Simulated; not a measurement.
Computed with an electronic-structure code (plane waves, PAW, 420 eV cutoff): PBE, scalar-relativistic, no spin polarisation, 4×6×4 k-mesh, Gaussian smearing of 0.05 eV. The datasets are the program's generated set soft_2.

The calculation on XS2, where X is one element, gave:

* Space group: Pnma (No. 62)
* Conventional cell: a = 7.280 Å, b = 4.300 Å, c = 8.650 Å, α = 90.00°, β = 90.00°, γ = 90.00°
* Volume: 22.56 Å³/atom
* Band gap: 1.04 eV
* Smallest direct gap: 1.04 eV
* f electrons (orthogonalised atomic orbitals): X 0.69
* Formation energy from the elements (0 K, uncorrected): -2.00 eV/atom
* Bulk modulus (Birch–Murnaghan): 88 GPa
* Shear modulus (Hill): 33 GPa
* Young's modulus: 89 GPa
* Poisson's ratio: 0.34
* Elastically stable: yes

Sites: X on 4c, S on 4c, S on 4c.

**Question.** Which element is X?
A. Pa
B. Th
C. Ac
D. Ra

**Answer.** B. X is Th, so the compound is ThS2.

The start was a prototype's sites filled with these elements; the Crystallography Open Database holds the compound in this structure.

Kohn–Sham gaps of semilocal functionals lie under measured ones, often by a third or more. The equation of state has an unusual shape (B0′ outside 2.8 to 7.5), so B0 is less sure. Scalar-relativistic only: spin–orbit splittings of the heavy atoms' levels are missing.

Wall times with 12 atoms in the input, where recorded: PBE single point, 25 s; PBE fixed-volume relaxation (7 runs), 23 to 44 s each; PBE elastic-constant run, 7.1 min. They ran on 8 threads (processor not recorded). Each time covers all that its run computed. The program was a development build.
